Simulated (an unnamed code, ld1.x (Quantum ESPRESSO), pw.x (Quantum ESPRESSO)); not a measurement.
## Fe (Z = 26): does the PAW potential hold in the solid?

| Property | Result |
| --- | --- |
| Element | iron (Fe) |
| Generator | ld1.x (Quantum ESPRESSO) 7.5 |
| Type | PAW |
| Functional | PBEsol |
| Relativity | scalar-relativistic |
| Frozen core | [Ne] |
| Valence charge | 16 |
| Reference configuration | 3s2 3p6 3d6 4s1 4p1 |
| Partial waves | 3s (bound): rcut 1.15, rcutus 1.25 bohr; 4s (bound): rcut 1.15, rcutus 1.25 bohr; 3p (bound): rcut 1.20, rcutus 1.45 bohr; 4p (bound): rcut 1.20, rcutus 1.45 bohr; 3d (bound): rcut 1.65, rcutus 1.85 bohr; 3d channel at 3.9 Ry: rcut 1.65, rcutus 1.85 bohr |
| Local potential | all-electron potential smoothed inside 1.35 bohr (lloc = -2) |
| Core correction | Bessel-smoothed model core, default radius (core density twice the valence density) |
| Augmentation charge | BESSEL, radius 1.25 bohr |

Atomic tests: cutoffs needed: 55 Ry and 90 Ry (the cutoffs (Ry, on a coarse ladder) from which the occupation-weighted sum of valence levels, in a spherical-Bessel basis at the reference potential, stays within 10 and 1 mRy of its value at 400 Ry); ghost test: no extra level below or beside the all-electron valence levels (s, p, d, f tested) (spherical-Bessel basis up to 400 Ry, 20 bohr box); largest excitation error: -9.0 meV (all-electron minus pseudo) for 3s2 3p6 3d6 4s0 4p0, out of 7 test configurations.

Crystal test: fcc Fe in pw.x 7.5, no spin, 16³ k-points, Fermi–Dirac smearing 0.01 Ry, cutoffs 110/880 Ry. The reference is all-electron LAPW (unnamed code) with the same functional, mesh and smearing; V0 and B0 come from Birch–Murnaghan fits to the pressures at five volumes. Errors are pseudo minus all-electron; Δ is the rms difference of the E(V) curves that follow from these fits, minima aligned, over ±6 % about the mean V0. Mesh and smearing are coarse, so the numbers serve the comparison and aren't converged zero-temperature values; the lattice is a test structure that the element need not adopt. Spin polarisation and strong correlation are left out, which matters for this element.

All-electron: a0 = 3.409 Å (V0 = 9.90 Å³/atom), B0 = 313.5 GPa.

Problem. How far does the potential miss the all-electron equation of state?

Solution. mean pressure error (GPa): +9.13; a0 (Å): 3.441; a0 error (%): +0.95; B0 error (%): -6.0; Δ (meV/atom): 19.0. This is a poor potential for the solid.

| V (Å³/atom) | P all-electron (GPa) | P pseudo (GPa) |
| --- | --- | --- |
| 9.388 | 18.85 | 29.39 |
| 9.635 | 9.09 | 18.79 |
| 9.882 | 0.60 | 9.64 |
| 10.129 | -6.78 | 1.60 |
| 10.376 | -13.19 | -5.20 |

Problem. At the middle volume, how do free energy and pressure move when the wave cutoff is lowered (ecutrho held at 880 Ry)?

Solution.

| cutoff (Ry) | shift of F (meV/atom) | shift of P (GPa) |
| --- | --- | --- |
| 50 | +381.8 | -13.43 |
| 66 | +84.9 | -2.60 |
| 88 | +14.8 | +0.02 |

Input at the middle volume:

```
&control
  calculation='scf', prefix='x', pseudo_dir='./', outdir='./tmp', tstress=.true., disk_io='low'
/
&system
  ibrav=0, nat=1, ntyp=1, ecutwfc=110, ecutrho=880, nbnd=16,
  occupations='smearing', smearing='fd', degauss=0.01
/
&electrons
  conv_thr=1e-09, mixing_beta=0.4, electron_maxstep=70
/
ATOMIC_SPECIES
Fe 1.0 Fe.UPF
CELL_PARAMETERS angstrom
  0.00000000 1.70322341 1.70322341
  1.70322341 0.00000000 1.70322341
  1.70322341 1.70322341 0.00000000
ATOMIC_POSITIONS crystal
Fe 0.0000 0.0000 0.0000
K_POINTS automatic
16 16 16 0 0 0
```

```bash
pw.x < Fe.scf.in > Fe.scf.out
```

Lines of the output:

```
Message from routine setup:
     using ibrav=0 with symmetry is DISCOURAGED, use correct ibrav instead
     lattice parameter (alat)  =       4.5518  a.u.
     unit-cell volume          =      66.6870 (a.u.)^3
     number of electrons       =        16.00
     number of Kohn-Sham states=           16
     kinetic-energy cutoff     =     110.0000  Ry
     charge density cutoff     =     880.0000  Ry
     scf convergence threshold =      1.0E-09
     Exchange-correlation= SLA  PW   PSX  PSC
     number of k points=   145  Fermi-Dirac smearing, width (Ry)=  0.0100
     iteration #  1     ecut=   110.00 Ry     beta= 0.40
     total energy              =    -326.82813381 Ry
     estimated scf accuracy    <       0.19816688 Ry
     iteration #  2     ecut=   110.00 Ry     beta= 0.40
     total energy              =    -326.89046433 Ry
     estimated scf accuracy    <       0.05053710 Ry
     iteration #  3     ecut=   110.00 Ry     beta= 0.40
     total energy              =    -326.89895079 Ry
     estimated scf accuracy    <       0.00102962 Ry
     iteration #  4     ecut=   110.00 Ry     beta= 0.40
     total energy              =    -326.90007789 Ry
     estimated scf accuracy    <       0.00043150 Ry
     iteration #  5     ecut=   110.00 Ry     beta= 0.40
     total energy              =    -326.90013968 Ry
     estimated scf accuracy    <       0.00001938 Ry
     iteration #  6     ecut=   110.00 Ry     beta= 0.40
     total energy              =    -326.90015632 Ry
     estimated scf accuracy    <       0.00000465 Ry
     iteration #  7     ecut=   110.00 Ry     beta= 0.40
     total energy              =    -326.90015541 Ry
     estimated scf accuracy    <       0.00000858 Ry
     iteration #  8     ecut=   110.00 Ry     beta= 0.40
     total energy              =    -326.90015664 Ry
     estimated scf accuracy    <       0.00000003 Ry
     iteration #  9     ecut=   110.00 Ry     beta= 0.40
     total energy              =    -326.90015678 Ry
     estimated scf accuracy    <       0.00000002 Ry
     iteration # 10     ecut=   110.00 Ry     beta= 0.40
     total energy              =    -326.90015679 Ry
     estimated scf accuracy    <       0.00000002 Ry
     iteration # 11     ecut=   110.00 Ry     beta= 0.40
     total energy              =    -326.90015678 Ry
     estimated scf accuracy    <       0.00000005 Ry
     iteration # 12     ecut=   110.00 Ry     beta= 0.40
     total energy              =    -326.90015678 Ry
     estimated scf accuracy    <          3.8E-09 Ry
     iteration # 13     ecut=   110.00 Ry     beta= 0.40
     the Fermi energy is    20.9253 ev
!    total energy              =    -326.90015678 Ry
     estimated scf accuracy    <          7.6E-12 Ry
     smearing contrib. (-TS)   =      -0.00717349 Ry
     convergence has been achieved in  13 iterations
          total   stress  (Ry/bohr**3)                   (kbar)     P=       96.38
```

The run at the middle volume (145 k-points, 13 iterations) took about 48 s on one core of a shared host (Neoverse-V2, 96 threads, 742 GiB, load 59).
